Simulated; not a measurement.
Theory: DFT PBE, scalar-relativistic, plane waves, PAW. All cells share a 420 eV cutoff and Γ-centred k meshes spaced about 0.3 Å⁻¹ or finer (0.25 for metals, 2π included). No spin polarisation.

All energies are static (0 K, no zero-point motion).

Two forms of KH₂Cl₃ were relaxed alike.

1.

```xyz
6
Lattice="4.9777 0.0000 0.0000 -2.1395 4.8392 0.0000 -1.4922 -1.6272 7.5483" Properties=species:S:1:pos:R:3 pbc="T T T"
K     1.3095   -0.4966    3.3490
H    -0.7061    0.1987    6.2685
H     1.6814    1.6986    1.2258
Cl    1.6837    0.7332    0.1413
Cl   -1.1947    0.8723    5.2099
Cl    1.6611    2.6042    2.6762
```

2.

```xyz
6
Lattice="5.7393 -3.1308 0.0000 5.7393 3.1308 0.0000 -2.7228 0.0000 4.9205" Properties=species:S:1:pos:R:3 pbc="T T T"
K     0.0000    0.0000    0.0000
H     7.3785    0.0000    0.9290
H     1.3773    0.0000    3.9915
Cl    8.5736    0.0000    1.6003
Cl    5.7393    0.0000    0.0000
Cl    0.1822    0.0000    3.3201
```

Question: Which would you expect to be lower, and how large is the difference?

Answer: They are level within the accuracy (under 1 meV/atom apart). Cell 1 has space group P1 (No. 1), 30.3 Å³/atom and a gap of 5.35 eV on its mesh; cell 2 has space group C2/m (No. 12), 29.5 Å³/atom and a gap of 5.13 eV. The shortest distance is 1.35 Å (H–Cl) in cell 1 and 1.37 Å (H–Cl) in cell 2. In cell 1, around K lie 1 H at 3.08 Å, 3 Cl at 3.11–3.19 Å, 3 Cl at 3.38–3.46 Å and 1 H at 3.62 Å; around H on its first site lie 1 Cl at 1.35 Å, 1 Cl at 2.00 Å, 1 H at 2.66 Å and 1 K at 3.62 Å; Cl on its first site is surrounded by 1 H at 1.45 Å, 1 H at 2.00 Å, 1 Cl at 3.15 Å, 1 Cl at 3.35 Å and 1 K at 3.46 Å; 3 more sites not described. In cell 2, K is surrounded by 6 Cl at 3.13–3.33 Å and 4 H at 3.65 Å; H has 1 Cl at 1.37 Å, 1 Cl at 1.88 Å and 2 K at 3.65 Å; Cl on a site of symmetry m is surrounded by 1 H at 1.37 Å, 1 Cl at 3.25 Å and 2 K at 3.32–3.33 Å; 1 more site not described. Both come from trial cells of a structure search, whose lowest cell (Imm2, 25.6 Å³/atom) lies 27 meV/atom below the lower of the two.

Weakly bound directions are ill-defined at this level, which has no dispersion term (P1, C2/m), and this can change margins and order among such cells. Kohn–Sham gaps at this level usually fall short of measured ones. With hydrogen, zero-point motion can shift such differences by 10 meV/atom or more. With atoms moved at random, cell 1 and cell 2 came back. Some candidate types were left out of the draw beforehand, so a known form may be missing.

Time and hardware: 3 of the runs behind this (PBE cell relaxation; inputs of 6 atoms) took 32 s to 3.1 min of wall time each, on one thread of Intel Xeon Platinum 8488C (Sapphire Rapids). Launch command: `dft run input.yaml --threads 1 --pin off --max-ram 2560MiB --backend cpu --events-out ev --progress --plain --runs-dir out`. The hosts were shared, so the times are rough. The program was a development build.
